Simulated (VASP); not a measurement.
# MoS2 in VASP: single point with PBEsol+D3(BJ)

Aim: the single point of MoS2 with PBEsol+D3(BJ).

Program: VASP 6.6.1. These are calculated values, not measurements. Logs are shortened: lines on timing, memory, paths and dates and some standing lists are left out, and cuts for length are marked.

## (1) The slab as given

The cell holds a slab with vacuum, 3 atoms: a = 3.146 Å, b = 3.146 Å, c = 24.520 Å, α = 90.00°, β = 90.00°, γ = 120.00°.

The cell was built by a generator and needn't be a form met in nature.

## (2) Single point, PBEsol+D3(BJ)

File INCAR:

```
SYSTEM = MoS2
PREC = Accurate ; ENCUT = 520
EDIFF = 1E-6 ; ISMEAR = 0
SIGMA = 0.04 ; LREAL = .FALSE.
LASPH = .TRUE. ; NELM = 100
ALGO = Normal ; ISIF = 2
LWAVE = .FALSE. ; LCHARG = .TRUE.
LDIPOL = .TRUE. ; IDIPOL = 3
DIPOL = 0.5 0.5 0.376 ; GGA = PS
IVDW = 12 ; LELF = .TRUE.
LVHAR = .TRUE. ; LVACPOTAV = .TRUE.
NBANDS = 20
```

File KPOINTS:

```
Automatic mesh
0
G
  12 12 1
  0 0 0
```

File POSCAR:

```
MoS2
1.0
    3.1461890182      0.0000000000      0.0000000000
   -1.5730945091      2.7246796149      0.0000000000
    0.0000000000      0.0000000000     24.5200000000
S Mo
2 1
Direct
    0.6666666667      0.3333333333      0.3125852100
    0.6666666667      0.3333333333      0.4391429477
    0.3333333333      0.6666666667      0.3759652642
```

Potentials or basis: VASP PAW PBE potentials, release 64 (S, Mo_sv).

Run with:

```sh
$ cat potpaw_PBE.64/S/POTCAR potpaw_PBE.64/Mo_sv/POTCAR > POTCAR
$ mpirun -np 1 vasp_std > vasp.out
```

OUTCAR:

```text
SYSTEM = MoS2
   PREC = Accurate
   ENCUT = 520
   EDIFF = 1E-6
   ISMEAR = 0
   LREAL = .FALSE.
   LASPH = .TRUE.
   NELM = 100
   ISIF = 2
   GGA = PS
   IVDW = 12
 IVDW          = 12

 ion  position               nearest neighbor table
   1  0.667  0.333  0.313-   3 2.39   3 2.39   3 2.39
   2  0.667  0.333  0.439-   3 2.39   3 2.39   3 2.39
   3  0.333  0.667  0.376-   2 2.39   2 2.39   2 2.39   1 2.39   1 2.39   1 2.39

  LATTYP: Found a hexagonal cell.
 ALAT       =     3.1461890182
 C/A-ratio  =     7.7935559047

  Lattice vectors:

 A1 = (   3.1461890182,   0.0000000000,   0.0000000000)
 A2 = (  -1.5730945091,   2.7246796149,   0.0000000000)
 A3 = (   0.0000000000,   0.0000000000,  24.5200000000)

Analysis of symmetry for initial positions (statically):
=====================================================================
 Subroutine PRICEL returns:
 Original cell was already a primitive cell.

 Routine SETGRP: Setting up the symmetry group for a
 hexagonal supercell.

 Subroutine GETGRP returns: Found  6 space group operations
 (whereof  6 operations were pure point group operations)
 out of a pool of 24 trial point group operations.

The static configuration has the point symmetry C_3v.

Analysis of symmetry for dynamics (positions and initial velocities):
=====================================================================
 Subroutine PRICEL returns:
 Original cell was already a primitive cell.

 Routine SETGRP: Setting up the symmetry group for a
 hexagonal supercell.

 Subroutine GETGRP returns: Found  6 space group operations
 (whereof  6 operations were pure point group operations)
 out of a pool of 24 trial point group operations.

The dynamic configuration has the point symmetry C_3v.

 Subroutine INISYM returns: Found  6 space group operations
 (whereof  6 operations are pure point group operations),
 and found     1 'primitive' translations

----------------------------------------------------------------------------------------

                                     Primitive cell

  volume of cell :     210.1942

  direct lattice vectors                    reciprocal lattice vectors
     3.146189018  0.000000000  0.000000000     0.317844857  0.183507814  0.000000000
    -1.573094509  2.724679615  0.000000000     0.000000000  0.367015628  0.000000000
     0.000000000  0.000000000 24.520000000     0.000000000  0.000000000  0.040783034

[... 74 lines left out ...]
   LNONCOLLINEAR =      F non collinear calculations
   LSORBIT =      F    spin-orbit coupling
   LASPH  =      T    aspherical Exc in radial PAW
   ENCUT  =  520.0 eV  38.22 Ry    6.18 a.u.   5.85  5.85 45.59*2*pi/ulx,y,z
   NELM   =    100;   NELMIN=  2; NELMDL= -5     # of ELM steps
   EDIFF  = 0.1E-05   stopping-criterion for ELM
[... 8 lines left out ...]
   TEBEG  =    0.0;   TEEND  =   0.0 temperature during run
   PSTRESS=    0.0 pullay stress
   NELECT =      26.0000    total number of electrons
   NUPDOWN=      -1.0000    fix difference up-down
   EMIN   =  10.00;   EMAX   =-10.00  energy-range for DOS
   EFERMI =   0.00;   METHOD = LEGACY
   ISMEAR =     0;   SIGMA  =   0.04  broadening in eV -4-tet -1-fermi 0-gaus
   EFERMI_NEDOS =   21; number of points for ismear=-14 and -15
   IALGO  =     38    algorithm
   IMIX   =      4    mixing-type and parameters
     AMIX     =   0.40;   BMIX     =  1.00
     AMIX_MAG =   1.60;   BMIX_MAG =  1.00
  volume/ion in A,a.u.               =      70.06       472.82
  Fermi-wavevector in a.u.,A,eV,Ry     =   0.815691  1.541433  9.052662  0.665352
  Thomas-Fermi vector in A             =   1.925825
   LORBIT       =      0    0 simple, 1 ext, 2 COOP (PROOUT), +10 PAW based schemes
   GGA     = PS    functional components
   LHFCALC =     F    Hartree Fock is set to
   AEXX    =    0.0000 exact exchange contribution
   IVDW    =    12    specifies the selected vdW correction
   LEPSILON=     F    determine dielectric tensor
   LRPA    =     F    only Hartree local field effects (RPA)
 non-spin polarized calculation
 Gauss-broadening in eV      SIGMA  =   0.04
  energy-cutoff  :      520.00
  volume of cell :      210.19
 maximum number of plane-waves:      5688
 NGX is ok and might be reduce to    24
   NGX = 11   NGY = 11   NGZ = 91

 dipolmoment           0.000000      0.000000     -0.000048 electrons x Angstroem

 number of electron      26.0000000 magnetization

 dipolmoment           0.000000      0.000000      0.000198 electrons x Angstroem

 Free energy of the ion-electron system (eV)
  ---------------------------------------------------
  ext. energy  EPLUGINS =         0.00000000
  ---------------------------------------------------
  free energy    TOTEN  =       -23.42427972 eV

  energy without entropy =      -23.42427972  energy(sigma->0) =      -23.42427972

 E-fermi :  -2.3929     XC(G=0):  -3.1654

 val. band max:       -2.7258662417   @ k =   0.3333   0.3333   0.0000
 cond. band min:      -0.9447156729   @ k =   0.3333   0.3333   0.0000
 fundamental gap:      1.7811505689
 Fermi energy:        -2.3928610846

 k-point     1 :       0.0000    0.0000    0.0000
  band No.  band energies     occupation
      1     -63.4182      2.00000
      2     -37.6282      2.00000
      3     -37.3723      2.00000
      4     -37.3723      2.00000
      5     -16.9383      2.00000
      6     -15.5571      2.00000
[... 426 lines left out ...]
     19       4.9392      0.00000
     20       6.9584      0.00000

------------------------ aborting loop because EDIFF is reached ----------------------------------------

 Edisp (eV)   -0.73693

 E8    (eV) :    -0.4832

  FORCE on cell =-STRESS in cart. coord.  units (eV):
  Direction    XX          YY          ZZ          XY          YZ          ZX
  --------------------------------------------------------------------------------------
  -------------------------------------------------------------------------------------
  Total      -0.82730    -0.82730     0.11165     0.00000     0.00000    -0.00000
  in kB      -6.30600    -6.30600     0.85101     0.00000     0.00000    -0.00000
  external pressure =       -3.92 kB  Pullay stress =        0.00 kB

 VOLUME and BASIS-vectors are now :
 -----------------------------------------------------------------------------
  energy-cutoff  :      520.00
  volume of cell :      210.19
      direct lattice vectors                 reciprocal lattice vectors
     3.146189018  0.000000000  0.000000000     0.317844857  0.183507814  0.000000000
    -1.573094509  2.724679615  0.000000000     0.000000000  0.367015628  0.000000000
     0.000000000  0.000000000 24.520000000     0.000000000  0.000000000  0.040783034

 POSITION                                       TOTAL-FORCE (eV/Angst)
 -----------------------------------------------------------------------------------
      1.57309      0.90823      7.66459         0.000000     -0.000000     -0.004942
      1.57309      0.90823     10.76779        -0.000000     -0.000000      0.083761
     -0.00000      1.81645      9.21867        -0.000000      0.000000     -0.078819
 -----------------------------------------------------------------------------------
    total drift:                                0.000000     -0.000000      0.000043

  FREE ENERGIE OF THE ION-ELECTRON SYSTEM (eV)
  ---------------------------------------------------
  free  energy   TOTEN  =       -24.1612131277 eV

  energy  without entropy=      -24.1612131277  energy(sigma->0) =      -24.16121313

 vacuum level on the upper side and lower side of the slab         3.235         3.231
```

OSZICAR:

```text
N       E                     dE             d eps       ncg     rms          rms(c)
DAV:   1     0.144463786393E+03    0.14446E+03   -0.13347E+04  1056   0.101E+03
DAV:   2    -0.133636514265E+02   -0.15783E+03   -0.15491E+03  1060   0.218E+02
DAV:   3    -0.247261976678E+02   -0.11363E+02   -0.11282E+02  1048   0.525E+01
[... 15 lines left out ...]
DAV:  19    -0.234242623991E+02   -0.13256E-04   -0.41467E-07   772   0.292E-03    0.205E-03
DAV:  20    -0.234242731007E+02   -0.10702E-04   -0.41544E-07   680   0.250E-03    0.515E-04
DAV:  21    -0.234242771213E+02   -0.40205E-05   -0.10589E-07   696   0.943E-04    0.491E-04
DAV:  22    -0.234242790953E+02   -0.19740E-05   -0.43057E-08   592   0.536E-04    0.232E-04
DAV:  23    -0.234242797181E+02   -0.62280E-06   -0.14158E-08   560   0.282E-04
   1 F= -.24161213E+02 E0= -.24161213E+02  d E =-.248983E-33
```

stdout:

```text
POSCAR found type information on POSCAR S Mo
 POSCAR found :  2 types and       3 ions
 scaLAPACK will be used
 -----------------------------------------------------------------------------
[... 23 lines left out ...]
|     Did not find any points to average over, which means that no vacuum     |
|     field-free region was found. Please increase the size of  your cell     |
|     in the dimension of the dipole correction to obtain accurate            |
|     workfunction values.                                                    |
|                                                                             |
 -----------------------------------------------------------------------------
```

Wall time 2.4 min (1 thread of Intel Xeon Platinum 8259CL at 2.50GHz (Skylake/Cascade Lake), shared host); peak memory 0.35 GiB.

What came out:

```yaml
Free_energy: -24.1612 eV
Largest_force: 0.084 eV/Å
Band_gap_on_the_k_mesh: 1.78 eV, direct
Dispersion_energy_per_atom: -0.246 eV
Ionisation_potential_of_the_upper_face: 5.96 eV
```

Forces on the atoms (eV/Å):
```
S    0.000  0.000 -0.005
S    0.000  0.000  0.084
Mo   0.000  0.000 -0.079
```

Levels at points of the mesh, in eV from the valence-band top:
| k point | band 10 | band 11 | band 12 | band 13 | band 14 | band 15 | band 16 | band 17 |
| --- | --- | --- | --- | --- | --- | --- | --- | --- |
| (0.00, 0.00, 0.00) | -1.81 | -1.48 | -1.48 | -0.03 | 2.90 | 2.90 | 3.19 | 3.19 |
| (0.50, 0.00, 0.00) | -3.22 | -1.89 | -0.90 | -0.64 | 2.39 | 2.91 | 3.98 | 4.51 |

Caveat: the PAW data sets were made with another functional, which shifts forces and pressure a little. PBEsol gaps usually lie below the measured ones, often by a third to a half.
